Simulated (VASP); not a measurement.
# GaAs in VASP: relaxation of the atoms with PBE+D3(BJ)

Aim: the relaxation of the atoms of GaAs with PBE+D3(BJ).

Program: VASP 6.6.1. These are calculated values, not measurements. Logs are shortened: lines on timing, memory, paths and dates and some standing lists are left out, and cuts for length are marked.

## 1. The slab as given

The cell holds a slab with vacuum, 12 atoms: a = 4.017 Å, b = 5.680 Å, c = 30.485 Å, α = 90.00°, β = 90.00°, γ = 90.00°.

The cell was built by a generator and needn't be a form met in nature.

## 2. Relaxation of the atoms, PBE+D3(BJ)

File INCAR:

```
PREC = Accurate
ENCUT = 520
EDIFF = 1E-6
ISMEAR = 0
SIGMA = 0.05
LREAL = False
LASPH = True
NELM = 120
ALGO = Fast
ISIF = 2
LWAVE = False
LCHARG = False
LDIPOL = True
IDIPOL = 3
DIPOL = 0.5 0.5 0.500
GGA = PE
IVDW = 12
IBRION = 2
NSW = 90
EDIFFG = -0.02
KPAR = 4
```

File KPOINTS:

```
regular mesh
0
Gamma
  8 6 1
```

File POSCAR:

```
GaAs
1.0
    4.0165078900      0.0000000000      0.0000000000
    0.0000000000      5.6802000000      0.0000000000
    0.0000000000      0.0000000000     30.4849133200
Ga As
6 6
Direct
    0.0000000000      0.0000000000      0.3353081900
    0.5000000000      0.5000000000      0.4011836000
    0.0000000000      1.0000000000      0.4670623000
    0.5000000000      0.5000000000      0.5329377000
    0.0000000000      1.0000000000      0.5988164000
    0.5000000000      0.5000000000      0.6646918100
    0.5000000000      0.2500000000      0.3353081900
    0.0000000000      0.7500000000      0.4011836000
    0.5000000000      0.2500000000      0.4670623000
    0.0000000000      0.7500000000      0.5329377000
    0.5000000000      0.2500000000      0.5988164000
    0.0000000000      0.7500000000      0.6646918100
```

Potentials or basis: VASP PAW PBE potentials, release 64 (Ga_d, As).

Command:

```bash
cat potpaw_PBE.64/Ga_d/POTCAR potpaw_PBE.64/As/POTCAR > POTCAR
mpirun -np 4 vasp_std > vasp.out
```

OUTCAR:

```text
PREC = Accurate
   ENCUT = 520
   EDIFF = 1E-6
   ISMEAR = 0
   LREAL = False
   LASPH = True
   NELM = 120
   ISIF = 2
   GGA = PE
   IVDW = 12
   IBRION = 2
   NSW = 90
   EDIFFG = -0.02
 IVDW          = 12

 ion  position               nearest neighbor table
   1  0.000  0.000  0.335-   8 2.46   7 2.46   7 2.46
   2  0.500  0.500  0.401-   7 2.46   8 2.46   8 2.46   9 2.46
   3  0.000  0.000  0.467-  10 2.46   9 2.46   9 2.46   8 2.46
   4  0.500  0.500  0.533-   9 2.46  10 2.46  10 2.46  11 2.46
   5  0.000  0.000  0.599-  12 2.46  11 2.46  11 2.46  10 2.46
   6  0.500  0.500  0.665-  11 2.46  12 2.46  12 2.46
   7  0.500  0.250  0.335-   2 2.46   1 2.46   1 2.46
   8  0.000  0.750  0.401-   1 2.46   2 2.46   2 2.46   3 2.46
   9  0.500  0.250  0.467-   4 2.46   3 2.46   3 2.46   2 2.46
  10  0.000  0.750  0.533-   3 2.46   4 2.46   4 2.46   5 2.46
  11  0.500  0.250  0.599-   6 2.46   5 2.46   5 2.46   4 2.46
  12  0.000  0.750  0.665-   5 2.46   6 2.46   6 2.46

  LATTYP: Found a simple orthorhombic cell.
 ALAT       =     4.0165078900
 B/A-ratio  =     1.4142135794
 C/A-ratio  =     7.5899050008

  Lattice vectors:

 A1 = (   4.0165078900,   0.0000000000,   0.0000000000)
 A2 = (   0.0000000000,   5.6802000000,   0.0000000000)
 A3 = (   0.0000000000,   0.0000000000,  30.4849133200)

Analysis of symmetry for initial positions (statically):
=====================================================================
 Subroutine PRICEL returns:
 Original cell was already a primitive cell.

 Routine SETGRP: Setting up the symmetry group for a
 simple orthorhombic supercell.

 Subroutine GETGRP returns: Found  4 space group operations
 (whereof  2 operations were pure point group operations)
 out of a pool of  8 trial point group operations.

The static configuration has the point symmetry C_1h.
 The point group associated with its full space group is C_2v.

Analysis of symmetry for dynamics (positions and initial velocities):
=====================================================================
 Subroutine PRICEL returns:
 Original cell was already a primitive cell.

 Routine SETGRP: Setting up the symmetry group for a
 simple orthorhombic supercell.

 Subroutine GETGRP returns: Found  4 space group operations
 (whereof  2 operations were pure point group operations)
 out of a pool of  8 trial point group operations.

The dynamic configuration has the point symmetry C_1h.
 The point group associated with its full space group is C_2v.

 Subroutine INISYM returns: Found  4 space group operations
 (whereof  2 operations are pure point group operations),
 and found     1 'primitive' translations

----------------------------------------------------------------------------------------

                                     Primitive cell

  volume of cell :     695.5001

  direct lattice vectors                    reciprocal lattice vectors
     4.016507890  0.000000000  0.000000000     0.248972497  0.000000000  0.000000000
     0.000000000  5.680200000  0.000000000     0.000000000  0.176050139  0.000000000
     0.000000000  0.000000000 30.484913320     0.000000000  0.000000000  0.032803111

  length of vectors
     4.016507890  5.680200000 30.484913320     0.248972497  0.176050139  0.032803111

  position of ions in fractional coordinates (direct lattice)
     0.000000000  0.000000000  0.335308190
     0.500000000  0.500000000  0.401183600
     0.000000000  0.000000000  0.467062300
     0.500000000  0.500000000  0.532937700
     0.000000000  0.000000000  0.598816400
     0.500000000  0.500000000  0.664691810
     0.500000000  0.250000000  0.335308190
     0.000000000  0.750000000  0.401183600
     0.500000000  0.250000000  0.467062300
     0.000000000  0.750000000  0.532937700
     0.500000000  0.250000000  0.598816400
     0.000000000  0.750000000  0.664691810

  ion indices of the primitive-cell ions
   primitive index   ion index
                 1           1
                 2           2
                 3           3
                 4           4
                 5           5
                 6           6
                 7           7
                 8           8
                 9           9
                10          10
                11          11
[... 22 lines left out ...]

 Subroutine IBZKPT returns following result:
 ===========================================

 Found     20 irreducible k-points:

 Following reciprocal coordinates:
            Coordinates               Weight
  0.000000  0.000000  0.000000      1.000000
  0.125000  0.000000  0.000000      2.000000
  0.250000  0.000000  0.000000      2.000000
  0.375000  0.000000  0.000000      2.000000
  0.500000  0.000000  0.000000      1.000000
  0.000000  0.166667  0.000000      2.000000
[... 12 lines left out ...]
  0.375000  0.500000  0.000000      2.000000
  0.500000  0.500000  0.000000      1.000000
   k-points           NKPTS =     20   k-points in BZ     NKDIM =     20   number of bands    NBANDS=     64
   number of dos      NEDOS =    301   number of ions     NIONS =     12
   total plane-waves  NPLWV = 302400
   dimension x,y,z NGX =    30 NGY =   42 NGZ =  240
   dimension x,y,z NGXF=    60 NGYF=   84 NGZF=  480
   ions per type =               6   6
   NGX,Y,Z   is equivalent  to a cutoff of  12.42, 12.29, 13.09 a.u.
   NGXF,Y,Z  is equivalent  to a cutoff of  24.83, 24.58, 26.18 a.u.
 SYSTEM =  unknown system
   PREC   = accura    normal or accurate (medium, high low for compatibility)
   ISTART =      0    job   : 0-new  1-cont  2-samecut
   ICHARG =      2    charge: 1-file 2-atom 10-const
   ISPIN  =      1    spin polarized calculation?
   LNONCOLLINEAR =      F non collinear calculations
   LSORBIT =      F    spin-orbit coupling
   LASPH  =      T    aspherical Exc in radial PAW
   ENCUT  =  520.0 eV  38.22 Ry    6.18 a.u.   7.47 10.56 56.68*2*pi/ulx,y,z
   NELM   =    120;   NELMIN=  2; NELMDL= -5     # of ELM steps
   EDIFF  = 0.1E-05   stopping-criterion for ELM
   LREAL  =      F    real-space projection
   EDIFFG = -.2E-01   stopping-criterion for IOM
   NSW    =     90    number of steps for IOM
   IBRION =      2    ionic relax: 0-MD 1-quasi-New 2-CG
   NFREE  =      1    steps in history (QN), initial steepest desc. (CG)
   ISIF   =      2    stress and relaxation
   ISYM   =      2    0-nonsym 1-usesym 2-fastsym
   POTIM  = 0.5000    time-step for ionic-motion
   TEBEG  =    0.0;   TEEND  =   0.0 temperature during run
   PSTRESS=    0.0 pullay stress
   NELECT =     108.0000    total number of electrons
   NUPDOWN=      -1.0000    fix difference up-down
   EMIN   =  10.00;   EMAX   =-10.00  energy-range for DOS
   EFERMI =   0.00;   METHOD = LEGACY
   ISMEAR =     0;   SIGMA  =   0.05  broadening in eV -4-tet -1-fermi 0-gaus
   EFERMI_NEDOS =   21; number of points for ismear=-14 and -15
   IALGO  =     68    algorithm
   IMIX   =      4    mixing-type and parameters
     AMIX     =   0.40;   BMIX     =  1.00
     AMIX_MAG =   1.60;   BMIX_MAG =  1.00
  volume/ion in A,a.u.               =      57.96       391.12
  Fermi-wavevector in a.u.,A,eV,Ry     =   0.879934  1.662835 10.534783  0.774285
  Thomas-Fermi vector in A             =   2.000226
   LORBIT       =      0    0 simple, 1 ext, 2 COOP (PROOUT), +10 PAW based schemes
   GGA     = PE    functional components
   LHFCALC =     F    Hartree Fock is set to
   AEXX    =    0.0000 exact exchange contribution
   IVDW    =    12    specifies the selected vdW correction
   LEPSILON=     F    determine dielectric tensor
   LRPA    =     F    only Hartree local field effects (RPA)
 conjugate gradient relaxation of ions
 non-spin polarized calculation
 RMM-DIIS sequential band-by-band and
 Gauss-broadening in eV      SIGMA  =   0.05
  energy-cutoff  :      520.00
  volume of cell :      695.50
 maximum number of plane-waves:     18787
 NGX is ok and might be reduce to    30
   NGX = 15   NGY = 21   NGZ =113

--------------------------------------- Ionic step        1  -------------------------------------------

 number of electron     108.0000078 magnetization

 Free energy of the ion-electron system (eV)
  ---------------------------------------------------
  ext. energy  EPLUGINS =         0.00000000
  ---------------------------------------------------
  free energy    TOTEN  =       -46.62200220 eV

  energy without entropy =      -46.62200220  energy(sigma->0) =      -46.62200220

------------------------ aborting loop because EDIFF is reached ----------------------------------------

 Edisp (eV)   -3.08240

 E8    (eV) :    -1.4110
[... 135 lines left out ...]
  FREE ENERGIE OF THE ION-ELECTRON SYSTEM (eV)
  ---------------------------------------------------
  free  energy   TOTEN  =       -50.5002278889 eV

  energy  without entropy=      -50.5002278889  energy(sigma->0) =      -50.50022789

[... ionic steps 4 to 14 ...]

--------------------------------------- Ionic step       15  -------------------------------------------

 number of electron     108.0000010 magnetization

------------------------ aborting loop because EDIFF is reached ----------------------------------------
[... 89 lines left out ...]
  FREE ENERGIE OF THE ION-ELECTRON SYSTEM (eV)
  ---------------------------------------------------
  free  energy   TOTEN  =       -51.0661186129 eV

  energy  without entropy=      -51.0661186129  energy(sigma->0) =      -51.06611861

 dipolmoment           0.000000      0.000000      0.000000 electrons x Angstroem

--------------------------------------- Ionic step       17  -------------------------------------------

 number of electron     108.0000017 magnetization

 dipolmoment           0.000000      0.000000     -0.000000 electrons x Angstroem

 Free energy of the ion-electron system (eV)
  ---------------------------------------------------
  ext. energy  EPLUGINS =         0.00000000
  ---------------------------------------------------
  free energy    TOTEN  =       -47.99822587 eV

  energy without entropy =      -47.99822587  energy(sigma->0) =      -47.99822587

 E-fermi :  -1.1807     XC(G=0):  -4.2579

 val. band max:       -1.4445002656   @ k =   0.0000   0.0000   0.0000
 cond. band min:      -0.5098842658   @ k =   0.5000   0.0000   0.0000
 fundamental gap:      0.9346159999
 Fermi energy:        -1.1806645330

 k-point     1 :       0.0000    0.0000    0.0000
  band No.  band energies     occupation
      1     -16.4027      2.00000
      2     -16.4025      2.00000
      3     -16.3210      2.00000
      4     -16.3195      2.00000
      5     -16.2846      2.00000
      6     -16.2783      2.00000
[... 1329 lines left out ...]
     63       2.8398      0.00000
     64       2.8398      0.00000

------------------------ aborting loop because EDIFF is reached ----------------------------------------

 vacuum level on the upper side and lower side of the slab       (xc-potential included)        -0.086        -0.086

 Edisp (eV)   -3.06791

 E8    (eV) :    -1.4036

  FORCE on cell =-STRESS in cart. coord.  units (eV):
  Direction    XX          YY          ZZ          XY          YZ          ZX
  --------------------------------------------------------------------------------------
  -------------------------------------------------------------------------------------
  Total      -2.05365    -1.43183    -0.32575     0.00000     0.00000     0.00000
  in kB      -4.73086    -3.29840    -0.75040     0.00000     0.00000     0.00000
  external pressure =       -2.93 kB  Pullay stress =        0.00 kB
[... 27 lines left out ...]
  FREE ENERGIE OF THE ION-ELECTRON SYSTEM (eV)
  ---------------------------------------------------
  free  energy   TOTEN  =       -51.0661361735 eV

  energy  without entropy=      -51.0661361735  energy(sigma->0) =      -51.06613617

 reached required accuracy - stopping structural energy minimisation

 vacuum level on the upper side and lower side of the slab         3.341         3.341
```

It took 81 min on 4 MPI ranks of Intel Xeon Platinum 8488C (Sapphire Rapids), shared host; peak memory 1.2 GiB.

Results:

```
Free energy                  : -51.0661 eV
Energy gained by relaxing    : 113.5 meV/atom
Ionic steps                  : 17
Largest force after relaxing : 0.019 eV/Å
Band gap on the k mesh       : 0.93 eV, indirect (least direct gap 0.97 eV)
Dispersion energy per atom   : -0.256 eV
```

Forces in eV/Å, atoms in the order of the input:
```
Ga   0.000  0.001  0.017
Ga   0.000  0.006 -0.003
Ga   0.000  0.000 -0.001
Ga   0.000  0.000  0.001
Ga   0.000  0.006  0.003
Ga   0.000  0.001 -0.017
As   0.000 -0.010  0.016
As   0.000  0.004  0.009
As   0.000 -0.002  0.007
As   0.000 -0.002 -0.007
As   0.000  0.004 -0.009
As   0.000 -0.010 -0.016
```

The path:
```
step  energy change (eV)  largest force (eV/Å)  pressure (GPa)
   1              0.0000                1.4792           -0.06
   2             -0.3890                1.2239           -0.06
   3             -0.7958                0.9906           -0.06
   4             -1.1177                0.6647           -0.24
   5             -1.2648                0.4827           -0.44
   6             -1.3126                0.2958           -0.39
   7             -1.3134                0.3388           -0.38
   8             -1.3362                0.1801           -0.34
   9             -1.3412                0.1372           -0.32
  10             -1.3532                0.0958           -0.32
  11             -1.3565                0.0854           -0.30
  12             -1.3600                0.0732           -0.29
  13             -1.3600                0.0701           -0.29
  14             -1.3614                0.0369           -0.28
  15             -1.3614                0.0373           -0.29
  16             -1.3617                0.0246           -0.29
  17             -1.3617                0.0187           -0.29
```

Final structure:
```yaml
crystal:
  lattice:
    - [4.01651, 0.00000, 0.00000]
    - [0.00000, 5.68020, 0.00000]
    - [0.00000, 0.00000, 30.48491]
  atoms:
    - { symbol: Ga, position: [0.00000, 0.05501, 0.34932] }
    - { symbol: Ga, position: [0.50000, 0.47834, 0.39736] }
    - { symbol: Ga, position: [0.00000, 0.98355, 0.46855] }
    - { symbol: Ga, position: [0.50000, 0.48355, 0.53145] }
    - { symbol: Ga, position: [0.00000, 0.97834, 0.60264] }
    - { symbol: Ga, position: [0.50000, 0.55501, 0.65068] }
    - { symbol: As, position: [0.50000, 0.26655, 0.32577] }
    - { symbol: As, position: [0.00000, 0.73095, 0.40198] }
    - { symbol: As, position: [0.50000, 0.23561, 0.46539] }
    - { symbol: As, position: [0.00000, 0.73561, 0.53461] }
    - { symbol: As, position: [0.50000, 0.23095, 0.59802] }
    - { symbol: As, position: [0.00000, 0.76655, 0.67423] }
```

Levels at points of the mesh, in eV from the valence-band top:
| k point | band 51 | band 52 | band 53 | band 54 | band 55 | band 56 | band 57 | band 58 |
| --- | --- | --- | --- | --- | --- | --- | --- | --- |
| (0.00, 0.00, 0.00) | -0.56 | -0.46 | -0.23 | 0.00 | 0.97 | 1.58 | 1.60 | 1.79 |
| (0.50, 0.00, 0.00) | -1.71 | -1.71 | -1.09 | -1.09 | 0.93 | 0.93 | 1.80 | 1.80 |
| (0.00, 0.50, 0.00) | -0.98 | -0.98 | -0.90 | -0.90 | 1.08 | 1.08 | 1.78 | 1.78 |
| (0.50, 0.50, 0.00) | -1.33 | -1.33 | -0.92 | -0.92 | 1.17 | 1.17 | 2.64 | 2.64 |

PBE gaps usually lie below the measured ones, often by a third to a half.
